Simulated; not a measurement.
All numbers below come from an electronic-structure code, DFT PBE, scalar-relativistic, plane waves, PAW. All cells share a 420 eV cutoff and Γ-centred k meshes spaced about 0.3 Å⁻¹ or finer (0.25 for metals, 2π included). No spin polarisation.

These are static total energies at zero pressure.

Compare these two cells of Mg₂ZnTeS₂, each relaxed at this level.

A.

```yaml
crystal:
  lattice:
    - [-2.08751, 6.15991, 2.94394]
    - [2.08751, -6.15991, 2.94394]
    - [2.08751, 6.15991, -2.94394]
  atoms:
    - { symbol: Mg, position: [0.34358, 0.02457, 0.31901] }
    - { symbol: Mg, position: [0.70556, 0.02457, 0.68099] }
    - { symbol: Zn, position: [0.96063, 0.96063, 0.00000] }
    - { symbol: Te, position: [0.23522, 0.73522, 0.50000] }
    - { symbol: S, position: [0.91820, 0.75251, 0.16570] }
    - { symbol: S, position: [0.58681, 0.75251, 0.83430] }
```

B.

```yaml
crystal:
  lattice:
    - [4.13274, 0.00000, 0.00000]
    - [-2.06637, 3.57906, 0.00000]
    - [0.00000, 0.00000, 10.27718]
  atoms:
    - { symbol: Mg, position: [0.33333, 0.66667, 0.35799] }
    - { symbol: Mg, position: [0.66667, 0.33333, 0.67152] }
    - { symbol: Zn, position: [0.00000, 0.00000, 0.97726] }
    - { symbol: Te, position: [0.00000, 0.00000, 0.23517] }
    - { symbol: S, position: [0.66667, 0.33333, 0.91116] }
    - { symbol: S, position: [0.33333, 0.66667, 0.59690] }
```

Question: Which would you expect to be lower, and how large is the difference?

Answer: A is lower, by 84 meV/atom. A has space group Imm2 (No. 44), 25.2 Å³/atom and a gap of 1.85 eV on its mesh; B has space group P3m1 (No. 156), 25.3 Å³/atom and a gap of 0.45 eV. In A, around Mg lie 3 S at 2.48–2.49 Å and 1 Te at 2.81 Å; Zn is surrounded by 2 S at 2.38 Å and 2 Te at 2.64 Å; Te has 2 Zn at 2.64 Å and 2 Mg at 2.81 Å; around S lie 1 Zn at 2.38 Å and 3 Mg at 2.48–2.49 Å. In B, Mg on its first site is surrounded by 1 S at 2.46 Å and 3 Te at 2.70 Å; Zn has 3 S at 2.48 Å and 1 Te at 2.65 Å; around Te lie 1 Zn at 2.65 Å and 3 Mg at 2.70 Å; around S on its first site lie 1 Mg at 2.46 Å and 3 Zn at 2.48 Å; 2 more sites not described. Both come from trial cells of a structure search.

These runs have no spin–orbit coupling, which can matter for Te. Kohn–Sham gaps at this level usually fall short of measured ones. The missing spin–orbit coupling can work the other way here. With atoms moved at random, A and B came back.

Timing: of two of the runs behind this (PBE cell relaxation; inputs of 6 atoms), the shorter took 96 s of wall time and the longer 2.5 min, on one thread of Intel Xeon 6975P-C (Granite Rapids). Launch command: `dft run input.yaml --threads 1 --pin off --max-ram 2560MiB --backend cpu --events-out ev --progress --plain --runs-dir out`. The hosts were shared, and the program was a development build.
